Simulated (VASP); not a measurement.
# CdS: electric field gradients

CdS, P6_3mc (no. 186), 4 atoms in the cell. PBEsol, electric field gradients; PAW potentials Cd, S (PBE set).

## Input

INCAR:
```
GGA      = PS             # functional
PREC     = Accurate       # precision mode
ENCUT    = 700            # plane-wave cutoff, eV
EDIFF    = 1E-8           # SCF threshold, eV
LREAL    = F              # projectors in reciprocal space
LASPH    = T              # aspherical terms in the spheres
ALGO     = Normal         # electronic algorithm
NELM     = 120            # most SCF steps
LWAVE    = F              # write WAVECAR
LCHARG   = F              # write CHGCAR
ISMEAR   = 0              # smearing method
SIGMA    = 0.02           # smearing width, eV
LEFG     = T            
QUAD_EFG = 0 -67.8      
KPAR     = 4             
```

KPOINTS:
```
Automatic mesh
0
Gamma
  9 9 5
  0 0 0
```

POSCAR:
```
CdS
1.0
    4.1500000000      0.0000000000      0.0000000000
   -2.0750000000      3.5940054257      0.0000000000
    0.0000000000      0.0000000000      6.7370000000
Cd S
2 2
Direct
    0.6666666667      0.3333333333      0.5000000000
    0.3333333333      0.6666666667      0.0000000000
    0.6666666667      0.3333333333      0.8750000000
    0.3333333333      0.6666666667      0.3750000000
```

Commands:
```
cat potpaw_PBE.64/Cd/POTCAR potpaw_PBE.64/S/POTCAR > POTCAR
mpirun -np 4 vasp_std > vasp.out
```

## Result

Field gradients:

| Atoms | Vzz (V/Å²) | Cq (MHz) | Asymmetry |
|---|---|---|---|
| Cd1, Cd2 | -4.09 | – | 0.00 |
| S1, S2 | 0.99 | -0.16 | 0.00 |

Isotopes: S-33.

VASP 6.6.1 took 22 s on 4 cores (Intel Xeon 6975P-C (Granite Rapids)), a shared host.
